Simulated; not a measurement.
Relaxed sheet of HgTe (a trial structure of the honeycomb type):

```
CELL_PARAMETERS angstrom
4.69433 0.00000 0.00000
-2.34716 4.06541 0.00000
0.00000 0.00000 28.00000
ATOMIC_POSITIONS crystal
Hg 0.33333 0.66667 0.50994
Te 0.66667 0.33333 0.49006
```

The calculation used DFT PBE+D3(BJ), scalar-relativistic, plane waves, PAW. Plane waves to 420 eV, a k mesh through Γ of 9×9×1 on the computed 2-atom cell and Gaussian smearing (0.01 eV); no spin polarisation. No periodic images along c.

Atoms relax at each strain; stress is positive in compression. Unstrained: gap 0.15 eV, thickness 0.556 Å.

Task: Which strain in the plane gives ΔE (meV/cell) = 20.3, σxx (N/m) = 0.89, σyy (N/m) = 0.89?

Result: Biaxial strain of -2 %. Stress that grows in proportion gives ΔE = ½σεA, with A = 19.08 Å² unstrained and both stresses added, so ε is about -1.9 %; positive stress means squeezing. The gap is then 0.36 eV.

Spin-orbit coupling is left out, which matters for the bands of heavy elements. An odd mesh misses points on the zone edge, so a gap read on it can be too wide. The smearing is narrow for a metal on this mesh. Gaps are read on the k points sampled, so a band crossing between them can be missed.

Wall times with 2 atoms in the input, where recorded: PBE+D3(BJ) relaxation (5 runs), 41 to 54 s each on one thread (processor not recorded); PBE+D3(BJ) cell relaxation, 2.6 min on one thread of Intel Xeon Platinum 8259CL (Skylake/Cascade Lake). Each time covers all that its run computed. Some hosts were shared, so the times are rough. The program was a development build.
